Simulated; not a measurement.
Molecular dynamics on a 2×2×1 supercell (12 atoms) of MoSe2 (CdI2 type), relaxed with r2SCAN+rVV10. Forces come from PBE in a plane-wave code: Langevin thermostat and barostat (NPT), 600 K, steps of 2 fs. Spin polarisation is off, nuclei are classical, and the run is far too short for thermal averages. The structure comes from a prototype and may be hypothetical.

```yaml
crystal:
  lattice:
    - [6.6057035832, 0.0, 0.0]
    - [-3.3028517916, 5.7207071129, 0.0]
    - [0.0, 0.0, 6.5200580427]
  atoms:
    - { symbol: Mo, position: [0.0, 0.0, 0.0] }
    - { symbol: Se, position: [0.1666666667, 0.3333333333, 0.2584225787] }
    - { symbol: Se, position: [0.3333333333, 0.1666666667, 0.7415774213] }
    - { symbol: Mo, position: [0.0, 0.5, 0.0] }
    - { symbol: Se, position: [0.1666666667, 0.8333333333, 0.2584225787] }
    - { symbol: Se, position: [0.3333333333, 0.6666666667, 0.7415774213] }
    - { symbol: Mo, position: [0.5, 0.0, 0.0] }
    - { symbol: Se, position: [0.6666666667, 0.3333333333, 0.2584225787] }
    - { symbol: Se, position: [0.8333333333, 0.1666666667, 0.7415774213] }
    - { symbol: Mo, position: [0.5, 0.5, 0.0] }
    - { symbol: Se, position: [0.6666666667, 0.8333333333, 0.2584225787] }
    - { symbol: Se, position: [0.8333333333, 0.6666666667, 0.7415774213] }
kpoints:
  mp_grid: { grid: [3, 3, 2] }
hamiltonian:
  xc: pbe
scf:
  occupations: { method: fermi_dirac, width: 0.052 }
md:
  ensemble: npt_langevin
  temperature: 600
  timestep: 2.0
  n_steps: 30
  initial_velocities: maxwell_boltzmann
  seed: 1048
```

Command: `dft run input.yaml --threads 4 --pin off --max-ram 3686MiB --backend cpu --events-out ev --progress --plain --runs-dir out`. Wall time 5.6 min on 4 threads of Arm Neoverse N1, on a shared host; peak host memory 1.1 GiB.

```tsv
step	t (fs)	T (K)	free energy F from step 0 (meV/atom)	kinetic energy (meV/atom)	pressure (GPa)	volume (Å³/atom)	largest force (eV/Å)
0	0	550	0.0	71.1	2.88	20.53	0.23
1	2	529	0.3	68.4	2.85	20.53	0.34
2	4	557	1.2	72.0	2.83	20.53	0.43
3	6	496	2.5	64.1	2.65	20.54	0.51
4	8	544	4.2	70.3	2.52	20.56	0.64
5	10	568	6.7	73.4	2.43	20.58	0.84
6	12	537	9.6	69.4	2.30	20.60	1.03
7	14	529	13.0	68.3	2.14	20.62	1.22
8	16	570	17.0	73.7	1.99	20.65	1.41
9	18	506	21.2	65.5	1.75	20.68	1.57
10	20	466	25.5	60.2	1.48	20.72	1.69
11	22	439	30.0	56.7	1.21	20.76	1.80
12	24	407	34.4	52.7	0.91	20.80	1.89
13	26	358	38.6	46.3	0.59	20.84	1.97
14	28	324	42.5	41.9	0.27	20.89	2.02
15	30	298	45.9	38.5	-0.10	20.93	2.06
16	32	287	49.0	37.1	-0.47	20.98	2.05
17	34	253	51.5	32.7	-0.84	21.02	2.03
18	36	237	53.6	30.7	-1.22	21.06	2.00
19	38	219	55.4	28.3	-1.59	21.11	1.95
20	40	213	56.5	27.6	-1.88	21.14	1.93
21	42	241	57.0	31.1	-2.09	21.17	1.96
22	44	290	57.0	37.5	-2.25	21.21	1.97
23	46	305	56.5	39.4	-2.39	21.24	1.98
24	48	339	55.6	43.8	-2.48	21.26	1.99
25	50	373	54.3	48.2	-2.55	21.28	1.98
26	52	452	52.7	58.4	-2.55	21.29	1.96
27	54	457	50.7	59.1	-2.54	21.30	1.93
28	56	464	48.7	60.0	-2.49	21.30	1.89
29	58	484	46.3	62.6	-2.37	21.31	1.84
30	60	502	43.6	64.9	-2.22	21.31	1.77
```

The temperature starts at 550 K, is lowest at step 20 (213 K, 40 fs) and ends at 502 K. The atoms start on their lattice sites with kinetic energy alone, so much of it first passes into potential energy.

Positions (Å) and forces (eV/Å) at step 30:
```
cell (Å): 6.688 0.000 0.000; -3.344 5.792 0.000; 0.000 0.000 6.602
Mo  -0.165  -0.016  -0.037     0.906   0.334  -0.535
Se   0.010   1.824   1.765     0.072   0.462  -0.135
Se   1.650   0.911   4.860     0.165  -0.072   1.161
Mo  -1.566   2.920   0.149     0.389  -0.393  -0.812
Se  -1.732   4.871   1.782     0.582  -0.184  -1.068
Se  -0.018   3.882   4.902    -0.226   0.003   0.347
Mo   3.386   0.009   0.034     0.496  -0.782  -0.047
Se   3.378   1.884   1.749    -0.263   0.353  -0.712
Se   5.107   1.048   4.923    -1.120   0.002  -0.211
Mo   1.543   2.856  -0.007    -0.331   0.403  -0.054
Se   1.802   4.827   1.684    -1.407  -0.756   0.582
Se   3.201   3.718   4.816     0.737   0.630   1.483
```

Where bands overlap the cell is a metal at that level, and these k meshes limit energies, forces and stress. Overlaps of a few tenths of an eV in semilocal functionals can be an artefact that a hybrid or GW lifts.
